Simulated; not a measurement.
Computed with DFT PBE, scalar-relativistic, plane waves, PAW. Settings: cutoff 420 eV, Γ-centred meshes spaced at most about 0.3 Å⁻¹, and about 0.25 Å⁻¹ or finer for metals (2π included), Gaussian smearing. Spin is collinear.

These are static total energies at zero pressure.

Two forms of GdSc2F3 were relaxed alike.

1. (parallel moments up to 7.7 μB)

```
Gd Sc F
1.0
     5.51250    0.00000    0.00000
    -2.75625    4.77396    0.00000
     0.00000    0.00000    5.44090
Gd Sc F
1 2 3
Direct
  0.00000 0.00000 0.50000
  0.66667 0.33333 0.76963
  0.33333 0.66667 0.23037
  0.50000 0.50000 0.00000
  0.00000 0.50000 0.00000
  0.50000 0.00000 0.00000
```

2. (parallel moments up to 6.7 μB)

```
Sc Gd F
1.0
     6.03748    0.00000    0.00000
    -3.01874    5.22861    0.00000
     0.00000    0.00000    4.21612
Sc Gd F
2 1 3
Direct
  0.33333 0.66667 0.50000
  0.66667 0.33333 0.50000
  0.00000 0.00000 0.50000
  0.33333 0.66667 0.00000
  0.66667 0.33333 0.00000
  0.00000 0.00000 0.00000
```

Question: Which form is favoured at zero pressure, and by what margin per atom?

Answer: Cell 2 is lower, by 297 meV/atom. Cell 1 has space group P-3m1 (No. 164), 23.9 Å³/atom and no gap on its mesh; cell 2 has space group P6/mmm (No. 191), 22.2 Å³/atom and no gap. Counting F atoms around Gd and Sc (those within 1.25 times the shortest such distance or 1.15 times the sum of covalent radii; the shortest distance is added where it is long for a bond), cell 1 has Gd 12 from 3.9 Å, Sc 3 and cell 2 has Gd 2, Sc 2. The denser one is the lower, and pressure would at first widen the difference. In cell 1, around Gd lie 6 Sc at 3.50 Å and 12 F at 3.87 Å; around Sc lie 3 F at 2.03 Å and 3 Gd at 3.50 Å; F is surrounded by 2 Sc at 2.03 Å, 4 F at 2.76 Å and 4 Gd at 3.87 Å. In cell 2, Sc has 2 F at 2.11 Å, 3 Sc at 3.49 Å and 3 Gd at 3.49 Å; around Gd lie 2 F at 2.11 Å and 6 Sc at 3.49 Å; F on a site of symmetry -6m2 is surrounded by 2 Sc at 2.11 Å; 1 more site not described. Both come from invented guesses. The two hold different spin states, and a Hubbard U can change their order.

In such compounds of Gd a zero gap at this level may well be an artefact, since no Hubbard U is applied. The magnetic state reached may not be the lowest. Cells relaxed within their symmetry can be saddle points. Some types were kept out of the candidates beforehand, so the set may lack a known form.
